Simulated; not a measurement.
Input, command and steps of a relaxation.

```yaml
crystal:
  lattice:
    - [4.6091477094, 0.0, 0.0]
    - [0.0, 4.6091477094, 0.0]
    - [0.0, 0.0, 4.6091477094]
  atoms:
    - { symbol: Li, position: [0.0, 0.5, 0.25] }
    - { symbol: Li, position: [0.0, 0.5, 0.75] }
    - { symbol: Li, position: [0.25, 0.0, 0.5] }
    - { symbol: Li, position: [0.75, 0.0, 0.5] }
    - { symbol: Li, position: [0.5, 0.75, 0.0] }
    - { symbol: Li, position: [0.5, 0.25, 0.0] }
    - { symbol: Fe, position: [0.0, 0.0, 0.0], spin: 3.33 }
    - { symbol: Fe, position: [0.5, 0.5, 0.5], spin: 3.33 }
basis:
  ecutwfc: 500
kpoints:
  mp_grid: { grid: [4, 4, 4] }
hamiltonian:
  xc: r2scan
scf:
  occupations: { method: gaussian, width: 0.1 }
  lower_state_search: "off"
output:
  forces: true
  stress: true
  eigenvalues: true
  populations: true
magnetization:
  spin_polarized: true
relax:
  adjacent_minimum: "off"
  f_tol: 0.04
  max_steps: 70
  cell: { stress_tol: 0.4 }
```

```bash
dft run input.yaml --threads 1 --pin off --max-ram 2560MiB --backend cpu --events-out ev --progress --plain --runs-dir out
```

Method: DFT r2SCAN, scalar-relativistic, plane waves, PAW.

Of 5 frames 5 are shown, positions in Å and forces in eV/Å; the SCF threshold varies from step to step. Steps run on the plane waves of an earlier cell, with a Pulay correction in the pressure. The basis is chosen afresh for the last frame, the zero of the energies, and at times for earlier ones too; energy and pressure step there, also at an unchanged geometry.

```xyz
8
Lattice="4.6091 0.0000 0.0000 0.0000 4.6091 0.0000 0.0000 0.0000 4.6091" Properties=species:S:1:pos:R:3:forces:R:3 pbc="T T T" step=1 free_energy_over_end_meV_per_atom=116.86 pressure_GPa=11.80
Li    0.0000    2.3046    1.1523    0.0000    0.0000    0.0000
Li    0.0000    2.3046    3.4569    0.0000    0.0000    0.0000
Li    1.1523    0.0000    2.3046    0.0000    0.0000    0.0000
Li    3.4569    0.0000    2.3046    0.0000    0.0000    0.0000
Li    2.3046    3.4569    0.0000    0.0000    0.0000    0.0000
Li    2.3046    1.1523    0.0000    0.0000    0.0000    0.0000
Fe    0.0000    0.0000    0.0000    0.0000    0.0000    0.0000
Fe    2.3046    2.3046    2.3046    0.0000    0.0000    0.0000
8
Lattice="4.8338 0.0000 0.0000 0.0000 4.8338 0.0000 0.0000 0.0000 4.8338" Properties=species:S:1:pos:R:3:forces:R:3 pbc="T T T" step=2 free_energy_over_end_meV_per_atom=26.78 pressure_GPa=4.41
Li    0.0000    2.4169    1.2085    0.0000    0.0000    0.0000
Li    0.0000    2.4169    3.6254    0.0000    0.0000    0.0000
Li    1.2085    0.0000    2.4169    0.0000    0.0000    0.0000
Li    3.6254    0.0000    2.4169    0.0000    0.0000    0.0000
Li    2.4169    3.6254    0.0000    0.0000    0.0000    0.0000
Li    2.4169    1.2085    0.0000    0.0000    0.0000    0.0000
Fe    0.0000    0.0000    0.0000    0.0000    0.0000    0.0000
Fe    2.4169    2.4169    2.4169    0.0000    0.0000    0.0000
8
Lattice="4.9905 0.0000 0.0000 0.0000 4.9905 0.0000 0.0000 0.0000 4.9905" Properties=species:S:1:pos:R:3:forces:R:3 pbc="T T T" step=3 free_energy_over_end_meV_per_atom=3.80 pressure_GPa=1.12
Li    0.0000    2.4953    1.2476    0.0000    0.0000    0.0000
Li    0.0000    2.4953    3.7429    0.0000    0.0000    0.0000
Li    1.2476    0.0000    2.4953    0.0000    0.0000    0.0000
Li    3.7429    0.0000    2.4953    0.0000    0.0000    0.0000
Li    2.4953    3.7429    0.0000    0.0000    0.0000    0.0000
Li    2.4953    1.2476    0.0000    0.0000    0.0000    0.0000
Fe    0.0000    0.0000    0.0000    0.0000    0.0000    0.0000
Fe    2.4953    2.4953    2.4953    0.0000    0.0000    0.0000
8
Lattice="5.0661 0.0000 0.0000 0.0000 5.0661 0.0000 0.0000 0.0000 5.0661" Properties=species:S:1:pos:R:3:forces:R:3 pbc="T T T" step=4 free_energy_over_end_meV_per_atom=1.75 pressure_GPa=-0.07
Li    0.0000    2.5331    1.2665    0.0000    0.0000    0.0000
Li    0.0000    2.5331    3.7996    0.0000    0.0000    0.0000
Li    1.2665    0.0000    2.5331    0.0000    0.0000    0.0000
Li    3.7996    0.0000    2.5331    0.0000    0.0000    0.0000
Li    2.5331    3.7996    0.0000    0.0000    0.0000    0.0000
Li    2.5331    1.2665    0.0000    0.0000    0.0000    0.0000
Fe    0.0000    0.0000    0.0000    0.0000    0.0000    0.0000
Fe    2.5331    2.5331    2.5331    0.0000    0.0000    0.0000
8
Lattice="5.0661 0.0000 0.0000 0.0000 5.0661 0.0000 0.0000 0.0000 5.0661" Properties=species:S:1:pos:R:3:forces:R:3 pbc="T T T" step=5 free_energy_over_end_meV_per_atom=0.00 pressure_GPa=-0.07
Li    0.0000    2.5331    1.2665    0.0000    0.0000    0.0000
Li    0.0000    2.5331    3.7996    0.0000    0.0000    0.0000
Li    1.2665    0.0000    2.5331    0.0000    0.0000    0.0000
Li    3.7996    0.0000    2.5331    0.0000    0.0000    0.0000
Li    2.5331    3.7996    0.0000    0.0000    0.0000    0.0000
Li    2.5331    1.2665    0.0000    0.0000    0.0000    0.0000
Fe    0.0000    0.0000    0.0000    0.0000    0.0000    0.0000
Fe    2.5331    2.5331    2.5331    0.0000    0.0000    0.0000
```

The start puts this composition into another compound's structure type, which needn't suit it. The cell swells from 12.2 to 16.3 Å³ an atom, so the end can be far from any stable crystal. At the end the space group is Pm-3n (tolerance 0.05 Å).

Time: 89 s on 1 thread of Arm Neoverse V2, on a shared host, peak memory 0.74 GiB.

The state reached may not be the lowest one. The k mesh is coarse. Only parallel moments were tried here.